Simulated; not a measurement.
Level of theory: DFT PBE, scalar-relativistic, plane waves, PAW. Settings: cutoff 420 eV, Γ-centred meshes spaced at most about 0.3 Å⁻¹, and about 0.25 Å⁻¹ or finer for metals (2π included), Gaussian smearing. No spin polarisation.

Energies over the elements count from the elements' standard structures at the same level, with no fitted energy shifts.

All energies are static (0 K, no zero-point motion). Only the structures computed here compete, so a lower one can exist. Spin–orbit coupling, which can matter for Pt, is left out.

A search for Al2Pt gave 9 distinct relaxed structures, 1 of them from databases. Coordination counts all near atoms (those within 1.25 times the shortest distance at each site; a plus sign parts nearer from farther groups; a slash parts the counts of unlike sites).

Question: What is the best candidate for Al2Pt?

Answer: The one with the fluorite type, space group Fm-3m (No. 225), reached from: a cell as deposited in COD. It has a = 5.946 Å, 17.5 Å³/atom, no gap on the mesh. Al is surrounded by 4 Pt at 2.57 Å and 6 Al at 2.97 Å; around Pt lie 8 Al at 2.57 Å. Its energy over the elements is −0.88 eV/atom. It is a structure that the Crystallography Open Database (COD) lists.

```
CELL_PARAMETERS angstrom
0.00000 2.97311 2.97311
2.97311 0.00000 2.97311
2.97311 2.97311 0.00000
ATOMIC_POSITIONS crystal
Al 0.25000 0.25000 0.25000
Al 0.75000 0.75000 0.75000
Pt 0.00000 0.00000 0.00000
```

Question: How much higher is the P4/mbm structure with 16.8 Å³/atom and coordination Al 7+4, Pt 10 (reached from: random cell)?

Answer: 257 meV/atom. It has no gap on its mesh.

Question: How much higher is the P4mm structure with 16.8 Å³/atom and coordination Al 1+8/4+8, Pt 5+4 (reached from: random cell)?

Answer: 0.44 eV/atom. It has no gap on its mesh.
